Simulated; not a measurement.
The system is PtRh.

```
CELL_PARAMETERS angstrom
0.00000 2.58333 2.58333
2.58333 0.00000 2.58333
2.58333 2.58333 0.00000
ATOMIC_POSITIONS crystal
Rh 0.50000 0.50000 0.50000
Pt 0.00000 0.00000 0.00000
```

The cell was built by a generator and needn't be a form met in nature.

```yaml
Program: an electronic-structure code
Task: relaxation of cell and atoms
Functional: HSE03
Potentials_or_basis: built-in PAW
Cutoff: "420 eV (not typed: the program's choice for these potentials)"
k_mesh: 5 × 5 × 5
Occupations: fermi-dirac, width 0.05 eV
Spin: no spin polarisation
```

At the start: volume 17.24 Å³/atom.

Where does the relaxation end?

It ends after 5 steps and the volume is 16.73 Å³/atom (-2.9 %); space group Fm-3m (No. 225, to 0.05 Å).

The path:
```
step  energy change (eV)  largest force (eV/Å)  volume (Å³)
   1              0.0000                0.0000        34.48
   2             -0.0039                0.0000        32.58
   3             -0.0185                0.0000        33.52
   4             -0.0186                0.0000        33.46
   5             -0.0180                0.0000        33.46
```

Final structure:
```yaml
crystal:
  lattice:
    - [0.00000, 2.55771, 2.55771]
    - [2.55771, 0.00000, 2.55771]
    - [2.55771, 2.55771, 0.00000]
  atoms:
    - { symbol: Rh, position: [0.50000, 0.50000, 0.50000] }
    - { symbol: Pt, position: [0.00000, 0.00000, 0.00000] }
```

Caveat: the k mesh is coarse (spacing up to 0.42 Å⁻¹), so the values aren't converged, least of all with exact exchange; the plane-wave basis is chosen anew once the cell has moved, so the energies of steps on either side of that aren't comparable; the PAW data sets come from PBE, with cores solved anew for the run's functional, which leaves a small shift of forces and pressure.

The HSE03 cell relaxation behind this (2 atoms in its input) needed 32 s on one NVIDIA H100 GPU, with 2 threads of AMD EPYC 7R13 (Zen 3). The host was shared, and the program was a development build.
